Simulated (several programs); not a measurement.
## InP (honeycomb monolayer) from semi-empirical methods to plane-wave DFT

A free-standing honeycomb monolayer of InP, relaxed with r2SCAN in the unnamed code, was computed with several methods. In-plane lattice: a = 4.198 Å, b = 4.198 Å, γ = 120.0°; thickness between the outer nuclei 0.41 Å. Around In lie 3 P at 2.46 Å; around P lie 3 In at 2.46 Å. Values at 0 K without nuclear motion; spin polarisation is off, and the phase may be a hypothetical one.

```
In P
1.0
     4.19782    0.00000    0.00000
    -2.09891    3.63542    0.00000
     0.00000    0.00000   24.60000
In P
1 1
Direct
  0.33333 0.66667 0.32501
  0.66667 0.33333 0.34166
```
The sheet repeats along a and b alone.

Gaps and times are for a single point on this cell. Times are rough, from shared hosts (AMD EPYC 7R13 Processor; Arm Neoverse V1; NVIDIA H100 80GB HBM3), and each method has its own mesh and cell size. A dagger marks a closed or tiny gap in a crystal that DFT finds insulating: a failure of the method or a wrong SCF state. PM6 (MOPAC), PM7 (MOPAC), GFN2-xTB (tblite) treat a cluster of cells at its zone centre, which samples few k points: where these miss a band edge, the gap comes out too large for that reason alone. Gaps from k meshes are read at a limited set of points (mesh, symmetry points, PBE's band edges), so each method's own least gap may be somewhat smaller. Force fields have no electrons; where one was fitted to this phase, its volume and modulus reflect the fit. xTB and the PM methods were fitted mostly to molecules, and can miss a solid's gap by electronvolts. Minimal bases can be far off for gaps. Times of the plane-wave ladder aren't listed, since it ran on unlike processors and cards. GLLB-SC's gap includes the derivative discontinuity. d marks a direct gap, i an indirect one (no mark: not told apart), a dash a value that wasn't computed or didn't pass its checks.

| method | kind | gap (eV) | atoms computed | processor time |
| --- | --- | --- | --- | --- |
| InP.vashishta (LAMMPS) | force field | – | 2 | – |
| PM7 (MOPAC) | semi-empirical | 5.29 | cluster | – |
| PM6 (MOPAC) | semi-empirical | 7.60 | cluster | – |
| GFN2-xTB (tblite) | tight binding | 0.23† | cluster | – |
| light PBE (260 eV and a coarse mesh) | light plane-wave | 1.03 i | 2 | 3.3 s |
| PBE/single zeta (GPAW) | small basis | 0.75 i | 2 | – |
| LDA | semilocal | 0.81 i | 2 | – |
| PBE+SOC | semilocal | 1.02 i | 2 | – |
| PBE | semilocal | 1.01 i | 2 | – |
| PBE0 | hybrid | 2.52 i | 2 | – |
| Hartree-Fock | exact exchange | 7.02 i | 2 | – |
| GLLB-SC (GPAW) | model potential | 2.36 | 2 | – |
| HSE06 | hybrid | 1.86 i | 2 | – |
| r2SCAN | semilocal | 1.44 i | 2 | – |
| HSE06+SOC | hybrid | 1.85 i | 2 | – |
| r2SCAN0 | hybrid | 2.77 i | 2 | – |

Against HSE06 (1.86 eV) and with closed or daggered gaps left aside, the nearest gap at the points sampled is that of HSE06+SOC (-0.01 eV) and the farthest that of PM6 (MOPAC) (+5.74 eV). HSE06 is only a yardstick of convenience, and nearness to it can be luck.

Runs without a result: GFN1-xTB (tblite) (single point).

Only the rows marked +SOC include spin-orbit coupling.
